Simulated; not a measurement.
An input and the part of its output that reports the observables at the nuclei.

The cell is a Materials Project structure (computed, not necessarily an observed phase), ions relaxed with PBE at fixed cell.

```yaml
crystal:
  lattice:
    - [0.0, 4.0402036295, 4.0402036295]
    - [4.0402036295, 0.0, 4.0402036295]
    - [4.0402036295, 4.0402036295, 0.0]
  atoms:
    - { symbol: Al, position: [0.125, 0.625, 0.125] }
    - { symbol: Al, position: [0.625, 0.125, 0.125] }
    - { symbol: Al, position: [0.125, 0.125, 0.625] }
    - { symbol: Al, position: [0.125, 0.125, 0.125] }
    - { symbol: Co, position: [0.5, 0.5, 0.5], spin: 3.0 }
    - { symbol: Co, position: [0.75, 0.75, 0.75], spin: 3.0 }
    - { symbol: O, position: [0.8890105131, 0.3329684606, 0.8890105131] }
    - { symbol: O, position: [0.3609894869, 0.3609894869, 0.3609894869] }
    - { symbol: O, position: [0.8890105131, 0.8890105131, 0.3329684606] }
    - { symbol: O, position: [0.3329684606, 0.8890105131, 0.8890105131] }
    - { symbol: O, position: [0.9170315394, 0.3609894869, 0.3609894869] }
    - { symbol: O, position: [0.3609894869, 0.3609894869, 0.9170315394] }
    - { symbol: O, position: [0.8890105131, 0.8890105131, 0.8890105131] }
    - { symbol: O, position: [0.3609894869, 0.9170315394, 0.3609894869] }
magnetization:
  spin_polarized: true
kpoints:
  mp_grid: { grid: [7, 7, 7] }
scf:
  occupations: { method: fermi_dirac, width: 0.02 }
hamiltonian:
  xc: lda
  pseudopotentials: { kind: paw }
output:
  forces: true
  stress: true
  populations: true
  efg:
    quadrupole_moments_barn: { Al: 0.1466, Co: 0.42, O: -0.02558 }
    contact_densities: true
  write_density: true
  write_potential: true
  elf: true
  volumetric_format: npy
```

```sh
dft run input.yaml --threads 4 --pin off --max-ram 10240MiB --backend cpu --events-out ev --progress --plain --runs-dir out
```

Of the output, the block on the nuclei alone is shown; the set-up, the SCF iterations, energies, forces and stress are cut. One atom of each set with nearly equal values is shown.

```
--- PAW observables at the nuclei: V_zz in 10²¹ V/m², potentials from the cell's mean, atoms counted from 1 ---
  atom   1  Al V_zz =    -0.947576   η = 0.0000   by run symmetry: allowed   C_q = -3.3589 MHz
            electrostatic potential = -1231.604843 V   contact ρ = 9978.620256 e/Å³   contact ρ_s (e/Å³): all electrons +0.076727, valence +0.081079
  atom   5  Co V_zz =    -0.000000   η = 0.0000   by run symmetry: forbidden   C_q = -0.0000 MHz
            electrostatic potential = -3384.933794 V   contact ρ = 114039.706304 e/Å³   contact ρ_s (e/Å³): all electrons -2.386670, valence +4.011321
  atom   7  O  V_zz =    +1.779394   η = 0.0000   by run symmetry: allowed   C_q = -1.1006 MHz
            electrostatic potential = -624.497715 V   contact ρ = 2122.713679 e/Å³   contact ρ_s (e/Å³): all electrons +0.420386, valence +0.558725
```

The run took 9.1 s of wall time (32 s of CPU time) and 0.79 GiB at its peak, on 4 threads of Intel Xeon Platinum 8375C CPU @ 2.90GHz (Ice Lake) (x86_64; 16 cores open to the job, memory cap 10.0 GiB, no GPU), a shared host with a load of 0.3 a core.

At this cell the LDA pressure is -6 GPa, so with LDA the cell would shrink if it were relaxed. Runs of this kind can end above the lowest electronic state. With a gap of 0.3 eV on this mesh, small gradients can still move by 0.1 × 10²¹ V/m² or more as the k-mesh gets denser. Measured CoAl2O4 orders antiferromagnetically, but in this run all moments are parallel, as the start or the cell imposes: fields and spin densities carried over to other atoms belong to this order alone, and gaps, moments and gradients can differ too.
